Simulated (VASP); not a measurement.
# Hf2N: relaxation of cell and atoms with RPBE+D3(BJ)

Crystal: Hf2N.

```
Hf N
1.0
     3.08017    0.00000    0.00000
    -1.54008    2.66750    0.00000
     0.00000    0.00000    5.88210
Hf N
2 1
Direct
  0.00000 0.00000 0.74743
  0.00000 0.00000 0.25257
  0.66667 0.33333 0.50000
```

The cell was built by a generator and needn't be a form met in nature.

| Item | Value |
| --- | --- |
| Program | VASP 6.6.1 |
| Task | relaxation of cell and atoms |
| Functional | RPBE |
| Dispersion | D3(BJ) |
| Potentials or basis | VASP PAW PBE potentials, release 64 (Hf_pv, N) |
| Cutoff | 600 eV |
| k mesh | 10 × 10 × 5 |
| Occupations | fermi-dirac, width 0.05 eV |
| Spin | no spin polarisation |
| Further INCAR settings | ALGO = Normal; EDIFF = 1e-06; IBRION = 2; EDIFFG = -0.01; NSW = 60; ISIF = 3 |

```json
{"Relaxed volume": "13.51 Å³/atom", "Relaxed cell": "a = 2.918 Å, b = 2.918 Å, c = 5.496 Å, α = 90.00°, β = 90.00°, γ = 120.00°", "Space group after relaxing (to 0.05 Å)": "P-6m2 (No. 187)", "Energy gained by relaxing": "235.6 meV/atom", "Ionic steps": "17", "Pressure after relaxing": "0.0 GPa", "Band gap on the k mesh": "none (metal or under the smearing width)", "Dispersion energy per atom": "-3.050 eV"}
```

Step by step:
| step | energy change (eV) | largest force (eV/Å) | pressure (GPa) | volume (Å³) |
| --- | --- | --- | --- | --- |
| 1 | 0.0000 | 0.1697 | -25.39 | 48.33 |
| 2 | 1.5233 | 7.9143 | 88.06 | 32.58 |
| 3 | -0.5882 | 1.7554 | -2.86 | 42.21 |
| 4 | -0.5919 | 1.9124 | -0.91 | 41.84 |
| 5 | -0.6734 | 1.0614 | 0.43 | 40.01 |
| 6 | -0.7009 | 0.0162 | -0.27 | 40.61 |
| 7 | -0.7049 | 0.0092 | 0.59 | 40.39 |
| 8 | -0.7067 | 0.0087 | 0.27 | 40.47 |
| 9 | -0.7067 | 0.0248 | -0.28 | 40.57 |
| 10 | -0.7067 | 0.0168 | 0.00 | 40.52 |
| 11 | -0.7067 | 0.0176 | 0.02 | 40.52 |
| 12 | -0.7067 | 0.0211 | -0.15 | 40.54 |
| 13 | -0.7067 | 0.0177 | -0.06 | 40.53 |
| 14 | -0.7067 | 0.0169 | -0.07 | 40.52 |
| 15 | -0.7067 | 0.0172 | -0.04 | 40.52 |
| 16 | -0.7067 | 0.0123 | 0.02 | 40.53 |
| 17 | -0.7067 | 0.0005 | -0.02 | 40.52 |

Final structure:
```xyz
3
Lattice="2.9178 0.0000 0.0000 -1.4589 2.5269 0.0000 0.0000 0.0000 5.4965" Properties=species:S:1:pos:R:3 pbc="T T T"
Hf   -1.4589    2.5268    4.1603
Hf   -1.4589    2.5268    1.3362
N     1.4589    0.8423    2.7482
```

Levels at points of the mesh, in eV from the Fermi level:
```tsv
k point	band 10	band 11	band 12	band 13	band 14	band 15
(0.00, 0.00, 0.00)	-3.42	-3.42	-2.15	2.04	2.18	2.18
(0.50, 0.00, 0.00)	-3.98	-2.36	-1.56	-0.17	0.83	4.89
(0.50, 0.50, 0.00)	-3.98	-2.36	-1.56	-0.17	0.83	4.89
```

Run time: 4.6 min on 1 thread of Intel(R) Xeon(R) 6975P-C (Granite Rapids) (shared host), peak memory 0.26 GiB.

Caveat: the volume moved by over 15 % at a fixed basis, so the end points are rough; the PAW data sets were made with another functional, which shifts forces and pressure a little. Spin-orbit coupling is left out, which matters for the levels of Hf.
